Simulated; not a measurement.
Density of states of a CoSi₂Pd cell (elements on a caesium chloride lattice, relaxed), per eV and atom, broadened by Gaussian smearing of width 0.1 eV and averaged over bins of 0.4 eV, from 8 eV under the Fermi level at most up to where the solved bands end.

Theory: DFT PBE, scalar-relativistic, plane waves, PAW.

Settings: cutoff 420 eV, Γ-centred mesh 6×5×5 on the computed 20-atom cell, Gaussian smearing of 0.10 eV; no spin polarisation.

```
CELL_PARAMETERS angstrom
0.00002 -5.08558 -0.00005
6.17537 0.00000 2.69762
-3.71995 0.00001 6.66922
ATOMIC_POSITIONS crystal
Si 0.25562 0.33954 0.18882
Si 0.26294 0.49529 0.52500
Si 0.22836 0.62133 0.93147
Si 0.74476 0.33954 0.18882
Si 0.73746 0.49531 0.52499
Si 0.77200 0.62133 0.93147
Si 0.23690 0.93158 0.22780
Si 0.24946 0.10838 0.64951
Si 0.76348 0.93158 0.22780
Si 0.75091 0.10838 0.64952
Co 0.50019 0.16858 0.38832
Co 0.00019 0.23672 0.42179
Co 0.00018 0.39349 0.74297
Co 0.50018 0.64359 0.15945
Co 0.00020 0.61568 0.29099
Pd 0.50018 0.90615 0.89435
Pd 0.50018 0.31803 0.89812
Pd 0.00018 0.11033 0.97883
Pd 0.50018 0.80720 0.49864
Pd 0.00018 0.79055 0.68771
```

```csv
E − E_F (eV),total,Pd 4d,Co 3d,Si 3p,Si 3s
-7.85,0.183,0.039,0.017,0.056,0.066
-7.45,0.172,0.033,0.016,0.069,0.046
-7.05,0.207,0.036,0.019,0.098,0.039
-6.65,0.261,0.053,0.022,0.137,0.032
-6.25,0.435,0.124,0.034,0.217,0.034
-5.85,0.541,0.203,0.048,0.241,0.027
-5.45,0.644,0.295,0.062,0.246,0.019
-5.05,0.967,0.547,0.098,0.268,0.026
-4.65,1.041,0.682,0.101,0.210,0.023
-4.25,0.897,0.539,0.126,0.187,0.019
-3.85,1.021,0.607,0.180,0.184,0.021
-3.45,0.906,0.496,0.217,0.142,0.020
-3.05,1.138,0.557,0.366,0.157,0.019
-2.65,1.165,0.456,0.488,0.161,0.021
-2.25,1.205,0.347,0.669,0.132,0.021
-1.85,1.055,0.235,0.647,0.120,0.014
-1.45,1.072,0.159,0.738,0.118,0.014
-1.05,0.936,0.113,0.640,0.124,0.017
-0.65,0.546,0.059,0.328,0.107,0.017
-0.25,0.402,0.055,0.187,0.107,0.022
0.15,0.374,0.050,0.155,0.112,0.029
0.55,0.428,0.052,0.154,0.137,0.050
0.95,0.361,0.043,0.109,0.119,0.060
1.35,0.477,0.052,0.122,0.167,0.091
```

The columns after the total are the largest Löwdin projections on the valence shells of the potentials, so they needn't add up, and the weight of a shell that a potential lacks goes to other orbitals. The cell has no gap on the mesh.

Spin polarisation was left out, and a magnetic state may lie lower.

Cost: 2 runs of about 19 core-minutes in all (earlier runs that led there not counted), on AMD EPYC 9R45 (Zen 5) (shared hosts).